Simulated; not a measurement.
A generator proposed this cell of Ca3SiN.

```cif
data_structure
_symmetry_space_group_name_H-M 'Pm-3m'
_symmetry_Int_Tables_number 221
_cell_length_a 4.6920
_cell_length_b 4.6920
_cell_length_c 4.6920
_cell_angle_alpha 90.000
_cell_angle_beta 90.000
_cell_angle_gamma 90.000
_cell_volume 103.29
loop_
_atom_site_label
_atom_site_type_symbol
_atom_site_symmetry_multiplicity
_atom_site_Wyckoff_symbol
_atom_site_fract_x
_atom_site_fract_y
_atom_site_fract_z
_atom_site_occupancy
Ca1 Ca 3 c 0.50000 0.50000 0.00000 1
Si1 Si 1 a 0.00000 0.00000 0.00000 1
N1 N 1 b 0.50000 0.50000 0.50000 1
```

All numbers below come from an electronic-structure code, DFT PBE, scalar-relativistic, plane waves, PAW. Cutoff 420 eV; k points 4×4×4 on the computed 5-atom cell (Γ-centred); Gaussian smearing, width 0.10 eV; no spin polarisation.

Formation energies are uncorrected and refer to the elements' standard structures at the same level (N₂ as a molecule).

**Question.** Estimate its pressure, forces and energy as it stands.

**Answer.** The pressure is 4.5 GPa (it wants to expand), the largest force is 0.00 eV/Å (symmetry fixes the atoms), and the energy is −0.62 eV/atom against the elements. The shortest distance is 2.35 Å.

**Question.** How much does it gain on relaxing, and where does it end?

**Answer.** Relaxing gains under 0.1 eV/atom (the start's value is from the coarse mesh, so the gain is rough) in 6 ionic steps and ends at −0.62 eV/atom on the finer mesh. The symmetry stays Pm-3m (No. 221). The end has the antiperovskite type. The volume per atom grows by 7.1 %, from 20.7 to 22.1 Å³. The shortest distance goes from 2.35 Å (Ca–N) to 2.40 Å (Ca–N). Conventional cell: a = 4.800 Å. Ca is surrounded by 2 N at 2.40 Å, 4 Si at 3.39 Å and 8 Ca at 3.39 Å; around Si lie 12 Ca at 3.39 Å; N is surrounded by 6 Ca at 2.40 Å.

The last run used an 8×8×8 mesh for its 5-atom cell and Gaussian smearing of 0.10 eV. The relaxation can't lower the symmetry of the start. A structure relaxed within its symmetry needn't be a true minimum.

Wall-clock times with 5 atoms in the input, where recorded: PBE single point (3 runs), 1.7 to 8.8 s each; PBE cell relaxation (2 runs), 7.3 to 13 s each. They ran on one thread of Arm Neoverse V1. Launch command: `dft run input.yaml --threads 1 --pin off --max-ram 2560MiB --backend cpu --events-out ev --progress --plain --runs-dir out`. This isn't a like-for-like benchmark. The hosts were shared, and the program was a development build.
